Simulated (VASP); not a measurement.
# SrTe in VASP: one cell, several levels of theory

Aim: gap, levels, forces and stress of SrTe (rocksalt), under +3.0 % biaxial strain in x and y, free along z at fixed geometry. Runs: PBE, r2SCAN. The results are then set beside those of the unnamed code for the same cell.

Code: VASP 6.6.1. PAW datasets, plane waves. Spin-unpolarised throughout; all numbers are computed.

## (1) The cell

The cell comes from an earlier relaxation with r2SCAN in another program, then strained, with the atoms relaxed again.

It is tetragonal, I4/mmm (No. 139); a = 4.884 Å, c = 6.649 Å in the conventional setting, 39.65 Å³ an atom. Sr has 6 Te at 3.32–3.45 Å; Te has 6 Sr at 3.32–3.45 Å.

The structure in full:

```xyz
2
Lattice="0.0000 3.4533 3.3245 3.4533 0.0000 3.3245 3.4533 3.4533 0.0000" Properties=species:S:1:pos:R:3 pbc="T T T"
Sr    0.0000    0.0000    0.0000
Te    3.4533    3.4533    3.3245
```

## (2) PBE

Input file INCAR:

```
ENCUT = 520.000000
SIGMA = 0.020000
EDIFF = 1.00e-07
GGA = PE
PREC = Accurate
IBRION = -1
ISIF = 2
ISMEAR = -1
NBANDS = 15
NELM = 120
NSW = 0
LASPH = .TRUE.
LCHARG = .TRUE.
LELF = .TRUE.
LWAVE = .FALSE.
LREAL = .FALSE.
```

Input file KPOINTS:

```
KPOINTS created by Atomic Simulation Environment
0
Gamma
6 6 6
0 0 0
```

Input file KPOINTS_OPT:

```
special points
6
Reciprocal
0.0000000000 0.0000000000 0.0000000000 1
0.5000000000 0.0000000000 0.5000000000 1
0.6250000000 0.2500000000 0.6250000000 1
0.3750000000 0.3750000000 0.7500000000 1
0.5000000000 0.5000000000 0.5000000000 1
0.5000000000 0.2500000000 0.7500000000 1
```

Input file POSCAR:

```
Sr Te
 1.0000000000000000
     0.0000000000000000    3.4533409496999998    3.3244672379000000
     3.4533409496999998    0.0000000000000000    3.3244672379000000
     3.4533409496999998    3.4533409496999998    0.0000000000000000
 Sr  Te
   1   1
Cartesian
  0.0000000000000000  0.0000000000000000  0.0000000000000000
  3.4533409496999998  3.4533409496999998  3.3244672379000000
```

Potentials: the recommended PBE PAW datasets, 16 valence electrons in the neutral cell.

Launch:

```
mpirun -np 1 vasp_std
```

Printed to the terminal (iteration lines stand in OSZICAR):

```text
POSCAR found type information on POSCAR SrTe
 POSCAR found :  2 types and       2 ions
 LDA part: xc-table for (Slater+PW92), standard interpolation
 POSCAR, INCAR and KPOINTS ok, starting setup
 FFT: planning ... GRIDC
 FFT: planning ... GRID_SOFT
 FFT: planning ... GRID
 WAVECAR not read
 entering main loop
 Start KPOINTS_OPT (optional k-point list driver)
k-point batch [1-6\6]
```

OSZICAR:

```text
N       E                     dE             d eps       ncg     rms          rms(c)
DAV:   1     0.670660558476E+02    0.67066E+02   -0.67783E+03   900   0.917E+02
DAV:   2    -0.423307160887E+01   -0.71299E+02   -0.66382E+02  1180   0.173E+02
DAV:   3    -0.823929372339E+01   -0.40062E+01   -0.39825E+01  1402   0.353E+01
DAV:   4    -0.835194737651E+01   -0.11265E+00   -0.11263E+00  1143   0.589E+00
DAV:   5    -0.835398524693E+01   -0.20379E-02   -0.20378E-02  1371   0.735E-01    0.133E+01
DAV:   6    -0.823766741439E+01    0.11632E+00   -0.15656E-01  1082   0.219E+00    0.789E+00
DAV:   7    -0.824124963147E+01   -0.35822E-02   -0.18639E-01  1125   0.261E+00    0.121E+00
DAV:   8    -0.824188244230E+01   -0.63281E-03   -0.24596E-02   956   0.757E-01    0.403E-01
DAV:   9    -0.824196882594E+01   -0.86384E-04   -0.10256E-03  1180   0.230E-01    0.218E-01
DAV:  10    -0.824225142334E+01   -0.28260E-03   -0.21821E-04   984   0.848E-02    0.327E-02
DAV:  11    -0.824227272404E+01   -0.21301E-04   -0.20783E-05  1195   0.234E-02    0.485E-02
DAV:  12    -0.824227554709E+01   -0.28231E-05   -0.11314E-05  1124   0.157E-02    0.259E-02
DAV:  13    -0.824227632786E+01   -0.78077E-06   -0.59221E-07  1131   0.473E-03    0.684E-03
DAV:  14    -0.824227641427E+01   -0.86411E-07   -0.49493E-08   947   0.115E-03
   1 F= -.82422764E+01 E0= -.82422764E+01  d E =-.270134E-11
       N       E                     dE             ncg
DAV:   1     0.175878447440E+03   -0.27248E+04      180
DAV:   2    -0.229882295755E+03   -0.40576E+03      243
DAV:   3    -0.252098796236E+03   -0.22217E+02      277
DAV:   4    -0.252852507716E+03   -0.75371E+00      238
DAV:   5    -0.252862395169E+03   -0.98875E-02      260
DAV:   6    -0.252862540896E+03   -0.14573E-03      231
DAV:   7    -0.252862543219E+03   -0.23229E-05      253
DAV:   8    -0.252862543300E+03   -0.80351E-07      184
```

The lines after F= are the extra pass for the points of KPOINTS_OPT, at fixed density; their E is not a total energy.

From OUTCAR:

```text
k-points           NKPTS =     30   k-points in BZ     NKDIM =     30   number of bands    NBANDS=     15

   NELECT =      16.0000    total number of electrons

   dimension x,y,z NGX =    36 NGY =   36 NGZ =   36
   dimension x,y,z NGXF=    72 NGYF=   72 NGZF=   72

  energy-cutoff  :      520.00
  volume of cell :       79.29
      direct lattice vectors                 reciprocal lattice vectors
     0.000000000  3.453340950  3.324467238    -0.144787325  0.144787325  0.150400038
     3.453340950  0.000000000  3.324467238     0.144787325 -0.144787325  0.150400038
     3.453340950  3.453340950  0.000000000     0.144787325  0.144787325 -0.150400038

 k-points in reciprocal lattice and weights: KPOINTS created by Atomic Simulation Env
   0.00000000  0.00000000  0.00000000       0.005
   0.16666667  0.00000000  0.00000000       0.037
   0.33333333  0.00000000  0.00000000       0.037
   0.50000000  0.00000000  0.00000000       0.019
   0.16666667  0.16666667  0.00000000       0.009
   0.33333333  0.16666667  0.00000000       0.037
   0.50000000  0.16666667  0.00000000       0.037
  -0.33333333  0.16666667  0.00000000       0.037
[... 22 more k-points ...]

 E-fermi :   2.8139

 k-point     1 :       0.0000    0.0000    0.0000
  band No.  band energies     occupation
      1     -32.5013      2.00000
      2     -14.4782      2.00000
      3     -14.4782      2.00000
      4     -14.4685      2.00000
      5      -7.4090      2.00000
      6       2.3584      2.00000
      7       2.3584      2.00000
      8       2.3797      2.00000
      9       4.8867      0.00000
     10       5.6140      0.00000
     11       5.6140      0.00000
     12       5.8499      0.00000
     13       6.1910      0.00000
     14       6.3796      0.00000
     15       9.8583      0.00000

 k-point     2 :       0.1667    0.0000    0.0000
  band No.  band energies     occupation
      1     -32.5006      2.00000
      2     -14.4982      2.00000
      3     -14.4801      2.00000
      4     -14.4719      2.00000
      5      -7.2880      2.00000
      6       1.4060      2.00000
      7       2.0437      2.00000
      8       2.0560      2.00000
      9       5.4336      0.00000
     10       5.9583      0.00000
     11       6.0678      0.00000
     12       6.3209      0.00000
     13       6.8110      0.00000
     14       7.0568      0.00000
     15      10.5774      0.00000

 k-point     3 :       0.3333    0.0000    0.0000
  band No.  band energies     occupation
      1     -32.4992      2.00000
      2     -14.5426      2.00000
      3     -14.4839      2.00000
      4     -14.4733      2.00000
      5      -7.0287      2.00000
      6       0.2259      2.00000
      7       1.5749      2.00000
      8       1.5798      2.00000
      9       5.7380      0.00000
     10       6.7953      0.00000
     11       6.8490      0.00000
     12       7.7079      0.00000
     13       8.1810      0.00000
     14       8.4479      0.00000
     15       9.9562      0.00000

 k-point     4 :       0.5000    0.0000    0.0000
  band No.  band energies     occupation
      1     -32.4985      2.00000
      2     -14.5645      2.00000
      3     -14.4858      2.00000
      4     -14.4738      2.00000
      5      -6.8883      2.00000
      6      -0.2417      2.00000
      7       1.3857      2.00000
      8       1.3865      2.00000
      9       6.1578      0.00000
     10       7.3878      0.00000
     11       7.5470      0.00000
     12       7.6236      0.00000
     13       8.7112      0.00000
     14       9.0621      0.00000
     15       9.6348      0.00000

 k-point     5 :       0.1667    0.1667    0.0000
  band No.  band energies     occupation
      1     -32.5003      2.00000
      2     -14.4907      2.00000
      3     -14.4852      2.00000
      4     -14.4852      2.00000
      5      -7.2408      2.00000
      6       1.1456      2.00000
      7       2.0485      2.00000
      8       2.0485      2.00000
      9       5.2738      0.00000
     10       5.5153      0.00000
     11       6.3909      0.00000
     12       6.5369      0.00000
     13       6.5369      0.00000
     14       8.2968      0.00000
     15      10.9369      0.00000

[... the tables of k-points 6 to 30 left out ...]

  Total       -0.9081850     -0.9081850      0.1418092      0.0000000      0.0000000      0.0000000
  in kB      -18.3507557    -18.3507557      2.8653920      0.0000000      0.0000000      0.0000000
  external PRESSURE =     -11.2787065 kB  Pullay stress =       0.0000000 kB

 POSITION                                       TOTAL-FORCE (eV/Angst)
 -----------------------------------------------------------------------------------
      0.00000      0.00000      0.00000         0.000000     -0.000000      0.000000
      3.45334      3.45334      3.32447        -0.000000      0.000000      0.000000
 -----------------------------------------------------------------------------------
    total drift:                                0.000000      0.000000      0.000000

  FREE ENERGIE OF THE ION-ELECTRON SYSTEM (eV)
  ---------------------------------------------------
  free  energy   TOTEN  =        -8.2422764143 eV

  energy  without entropy=       -8.2422764143  energy(sigma->0) =       -8.24227641
```

Hardware: 1 MPI rank of Intel Xeon Platinum 8488C, shared host.

The levels at the points of KPOINTS_OPT are read from vasprun.xml.

Band energies at the special points (eV, zero at the top of v, the last band that the electrons fill by count):

```
point    v−1      v     c   c+1
    Γ  -0.02   0.00  2.51  3.23
    X  -0.69  -0.64  1.86  3.66
    U  -1.62  -0.87  2.87  4.68
    K  -1.61  -0.91  2.81  4.66
    L  -0.99  -0.99  3.78  5.01
    W  -1.41  -1.34  3.81  3.81
```

PBE gives an indirect gap of 1.84 eV, from Γ to (0.50, 0.50, 0.00); the least direct gap is 2.50 eV. Pressure: -1.13 GPa; the forces vanish within 0.01 eV/Å.

Axes a, b and c in the maps are those of this run's conventional cell (a, b, c = 4.884, 4.884, 6.649 Å).

Density in a lattice plane of the grid's cell (edges 4.88 and 6.65 Å, at 0.000 of the third edge), which holds Sr and Te.

Ten even steps from ' ' (-0.52 e/Å³) to '@' (3.32 e/Å³):
```
@@%%**--::..................::--**%%
**++==::......................::==++
::::::..........................::::
....................................
....................................
::::..............................::
::::::::......................::::::
::::::::::..................::::::::
....::::::..................::::::..
    ::::::..................::::::  
....::::::..................::::::..
::::::::::..................::::::::
::::::::......................::::::
::::..............................::
....................................
....................................
::::::..........................::::
**++==::......................::==++
@@%%**--::..................::--**%%
@@@@##==::..................::==##@@
```
Columns run along the first of these edges and rows up along the second, over one cell in 18 and 20 even steps from the bottom left corner. Atoms in the plane (fractional): Sr at (0.00, 0.00), Te at (0.00, 0.50).

ELF in the same plane.

Ten even steps from ' ' (0.02) to '@' (0.87):
```
##%%@@@@++..              ..++@@@@%%
@@@@@@##::                  ::##@@@@
##**==..                      ..==**
....                              ..
======----..              ..----====
@@@@@@%%##++::..      ..::++##%%@@@@
@@@@@@@@%%##++::      ::++##%%@@@@@@
@@@@@@@@@@%%##--..  ..--##%%@@@@@@@@
**##%%@@@@@@##==..  ..==##@@@@@@%%##
==**%%@@@@@@%%++..  ..++%%@@@@@@%%**
**##%%@@@@@@##==..  ..==##@@@@@@%%##
@@@@@@@@@@%%##--..  ..--##%%@@@@@@@@
@@@@@@@@%%##++::      ::++##%%@@@@@@
@@@@@@%%##++::..      ..::++##%%@@@@
======----..              ..----====
....                              ..
##**==..                      ..==**
@@@@@@##::                  ::##@@@@
##%%@@@@++..              ..++@@@@%%
==**@@@@**..              ..**@@@@**
```
Columns run along the first of these edges and rows up along the second, over one cell in 18 and 20 even steps from the bottom left corner. Atoms in the plane (fractional): Sr at (0.00, 0.00), Te at (0.00, 0.50).

Both are smooth fields of the valence electrons: close to the nuclei they are not physical.

Outside the cores ELF peaks at 0.87 in the shell around Te, 1.0 Å from Te.

## (3) r2SCAN

Input file INCAR:

```
ENCUT = 520.000000
SIGMA = 0.010000
EDIFF = 1.00e-07
ALGO = Normal
METAGGA = R2SCAN
PREC = Accurate
IBRION = -1
ISIF = 2
ISMEAR = 0
NBANDS = 15
NELM = 120
NSW = 0
LASPH = .TRUE.
LCHARG = .TRUE.
LELF = .TRUE.
LWAVE = .FALSE.
LREAL = .FALSE.
```

KPOINTS is that of step 2.

KPOINTS_OPT is that of step 2.

POSCAR is that of step 2.

Launch:

```
mpirun -np 1 vasp_std
```

Standard output, without the iteration lines:

```text
POSCAR found type information on POSCAR SrTe
 POSCAR found :  2 types and       2 ions
 -----------------------------------------------------------------------------
|                                                                             |
|                                                                             |
|     You enforced a specific xc type in the INCAR file but a different       |
|     I HOPE YOU KNOW WHAT YOU ARE DOING!                                     |
|                                                                             |
 -----------------------------------------------------------------------------

 LDA part: xc-table for (None), standard interpolation
 POSCAR, INCAR and KPOINTS ok, starting setup
 FFT: planning ... GRIDC
 FFT: planning ... GRID_SOFT
 FFT: planning ... GRID
 WAVECAR not read
 entering main loop
 Start KPOINTS_OPT (optional k-point list driver)
k-point batch [1-6\6]
```

OSZICAR:

```text
N       E                     dE             d eps       ncg     rms          rms(c)
DAV:   1     0.292603310297E+02    0.29260E+02   -0.69572E+03   900   0.943E+02
DAV:   2    -0.442014336159E+02   -0.73462E+02   -0.68344E+02  1215   0.179E+02
DAV:   3    -0.485518633305E+02   -0.43504E+01   -0.43116E+01  1509   0.368E+01
DAV:   4    -0.486518965305E+02   -0.10003E+00   -0.99954E-01  1124   0.596E+00
DAV:   5    -0.486541917024E+02   -0.22952E-02   -0.22951E-02  1385   0.763E-01    0.116E+01
DAV:   6    -0.445644988726E+02    0.40897E+01   -0.19051E+00  1262   0.691E+00    0.696E+00
DAV:   7    -0.445536702925E+02    0.10829E-01   -0.27789E-01  1124   0.364E+00    0.232E+00
DAV:   8    -0.445659486753E+02   -0.12278E-01   -0.39062E-02  1110   0.136E+00    0.101E+00
DAV:   9    -0.445651174131E+02    0.83126E-03   -0.34992E-03   998   0.396E-01    0.280E-01
DAV:  10    -0.445648839514E+02    0.23346E-03   -0.16246E-03  1124   0.203E-01    0.923E-02
DAV:  11    -0.445649775658E+02   -0.93614E-04   -0.19747E-04   963   0.886E-02    0.497E-02
DAV:  12    -0.445649789825E+02   -0.14167E-05   -0.17731E-05  1248   0.262E-02    0.252E-02
DAV:  13    -0.445649801876E+02   -0.12051E-05   -0.48393E-06  1012   0.155E-02    0.962E-03
DAV:  14    -0.445649799413E+02    0.24631E-06   -0.42825E-07  1068   0.456E-03    0.340E-03
DAV:  15    -0.445649799233E+02    0.18008E-07   -0.16292E-08   702   0.834E-04
   1 F= -.44564980E+02 E0= -.44564980E+02  d E =-.387322E-14
       N       E                     dE             ncg
DAV:   1     0.139974745783E+03   -0.27608E+04      180
DAV:   2    -0.289843707654E+03   -0.42982E+03      243
DAV:   3    -0.312811760348E+03   -0.22968E+02      292
DAV:   4    -0.313546101249E+03   -0.73434E+00      232
DAV:   5    -0.313550942200E+03   -0.48410E-02      266
DAV:   6    -0.313551037137E+03   -0.94937E-04      209
DAV:   7    -0.313551040233E+03   -0.30959E-05      290
DAV:   8    -0.313551040249E+03   -0.16279E-07      153
```

From OUTCAR:

```text
k-points           NKPTS =     30   k-points in BZ     NKDIM =     30   number of bands    NBANDS=     15

   NELECT =      16.0000    total number of electrons

   dimension x,y,z NGX =    36 NGY =   36 NGZ =   36
   dimension x,y,z NGXF=    72 NGYF=   72 NGZF=   72

  energy-cutoff  :      520.00
  volume of cell :       79.29
      direct lattice vectors                 reciprocal lattice vectors
     0.000000000  3.453340950  3.324467238    -0.144787325  0.144787325  0.150400038
     3.453340950  0.000000000  3.324467238     0.144787325 -0.144787325  0.150400038
     3.453340950  3.453340950  0.000000000     0.144787325  0.144787325 -0.150400038

 k-points in reciprocal lattice and weights: KPOINTS created by Atomic Simulation Env
   0.00000000  0.00000000  0.00000000       0.005
   0.16666667  0.00000000  0.00000000       0.037
   0.33333333  0.00000000  0.00000000       0.037
   0.50000000  0.00000000  0.00000000       0.019
   0.16666667  0.16666667  0.00000000       0.009
   0.33333333  0.16666667  0.00000000       0.037
   0.50000000  0.16666667  0.00000000       0.037
  -0.33333333  0.16666667  0.00000000       0.037
[... 22 more k-points ...]

 E-fermi :   2.2061

 k-point     1 :       0.0000    0.0000    0.0000
  band No.  band energies     occupation
      1     -33.9409      2.00000
      2     -15.2952      2.00000
      3     -15.2952      2.00000
      4     -15.2823      2.00000
      5      -7.9170      2.00000
      6       2.1353      2.00000
      7       2.1353      2.00000
      8       2.1586      2.00000
      9       5.3799      0.00000
     10       5.8437      0.00000
     11       5.8437      0.00000
     12       6.0829      0.00000
     13       6.4713      0.00000
     14       6.6750      0.00000
     15      10.2457      0.00000

 k-point     2 :       0.1667    0.0000    0.0000
  band No.  band energies     occupation
      1     -33.9402      2.00000
      2     -15.3147      2.00000
      3     -15.2970      2.00000
      4     -15.2863      2.00000
      5      -7.7905      2.00000
      6       1.2307      2.00000
      7       1.8291      2.00000
      8       1.8420      2.00000
      9       5.7607      0.00000
     10       6.2031      0.00000
     11       6.3205      0.00000
     12       6.6646      0.00000
     13       7.1011      0.00000
     14       7.3724      0.00000
     15      10.9823      0.00000

 k-point     3 :       0.3333    0.0000    0.0000
  band No.  band energies     occupation
      1     -33.9387      2.00000
      2     -15.3591      2.00000
      3     -15.3005      2.00000
      4     -15.2877      2.00000
      5      -7.5187      2.00000
      6       0.0311      2.00000
      7       1.3609      2.00000
      8       1.3661      2.00000
      9       6.0252      0.00000
     10       7.0813      0.00000
     11       7.1363      0.00000
     12       8.0903      0.00000
     13       8.5223      0.00000
     14       8.7998      0.00000
     15      10.4799      0.00000

 k-point     4 :       0.5000    0.0000    0.0000
  band No.  band energies     occupation
      1     -33.9380      2.00000
      2     -15.3811      2.00000
      3     -15.3022      2.00000
      4     -15.2881      2.00000
      5      -7.3712      2.00000
      6      -0.4530      2.00000
      7       1.1693      2.00000
      8       1.1704      2.00000
      9       6.4383      0.00000
     10       7.7369      0.00000
     11       7.8891      0.00000
     12       7.9695      0.00000
     13       9.0244      0.00000
     14       9.3823      0.00000
     15      10.0560      0.00000

 k-point     5 :       0.1667    0.1667    0.0000
  band No.  band energies     occupation
      1     -33.9399      2.00000
      2     -15.3046      2.00000
      3     -15.3021      2.00000
      4     -15.3021      2.00000
      5      -7.7411      2.00000
      6       0.9647      2.00000
      7       1.8283      2.00000
      8       1.8283      2.00000
      9       5.4853      0.00000
     10       5.9386      0.00000
     11       6.6792      0.00000
     12       6.7995      0.00000
     13       6.7995      0.00000
     14       8.6762      0.00000
     15      11.3463      0.00000

[... the tables of k-points 6 to 30 left out ...]

  Total       -1.0644859     -1.0644859      0.0715598      0.0000000      0.0000000      0.0000000
  in kB      -21.5089654    -21.5089654      1.4459346      0.0000000      0.0000000      0.0000000
  external PRESSURE =     -13.8573321 kB  Pullay stress =       0.0000000 kB

 POSITION                                       TOTAL-FORCE (eV/Angst)
 -----------------------------------------------------------------------------------
      0.00000      0.00000      0.00000         0.000000      0.000000     -0.000000
      3.45334      3.45334      3.32447         0.000000      0.000000      0.000000
 -----------------------------------------------------------------------------------
    total drift:                                0.000000      0.000000      0.000000

  FREE ENERGIE OF THE ION-ELECTRON SYSTEM (eV)
  ---------------------------------------------------
  free  energy   TOTEN  =       -44.5649799233 eV

  energy  without entropy=      -44.5649799233  energy(sigma->0) =      -44.56497992
```

Hardware: 1 MPI rank of Intel Xeon Platinum 8488C, shared host.

The levels at the points of KPOINTS_OPT are read from vasprun.xml.

Band energies at the special points (eV, zero at the top of v, the last band that the electrons fill by count):

```
point    v−1      v     c   c+1
    Γ  -0.02   0.00  3.22  3.69
    X  -0.71  -0.66  2.25  4.35
    U  -1.61  -0.87  3.31  5.32
    K  -1.60  -0.92  3.25  5.30
    L  -0.99  -0.99  4.28  5.58
    W  -1.43  -1.33  4.27  4.28
```

The r2SCAN gap is 2.23 eV and indirect (Γ to (0.50, 0.50, 0.00)), with 2.91 eV as the least direct one. The pressure is -1.39 GPa; the forces vanish within 0.01 eV/Å.

## (4) What came out

```
 level  gap (eV)  pressure (GPa)  unnamed: gap (eV)  unnamed: pressure (GPa)
   PBE      1.84           -1.13              1.86                   -1.20
r2SCAN      2.23           -1.39              2.26                   -1.46
```

**Reading.** The gap runs from 1.84 eV (PBE) to 2.23 eV (r2SCAN). Spin-orbit coupling is left out, though the cell holds Te (Z = 52); in an element this heavy it can shift bands and gaps by tenths of an eV. The two programs agree on the gap within 0.04 eV, far less than the spread between functionals. Each program uses its own PAW datasets and cutoff. VASP's cell holds 16 valence electrons and the unnamed code's 26.

Wall time of the runs with 2 atoms in the input: PBE single point, 47 s; r2SCAN single point, 1.8 min. They ran on one MPI rank of Intel Xeon Platinum 8488C. The times give a sense of scale, and aren't a controlled comparison. The machines were shared with other jobs.
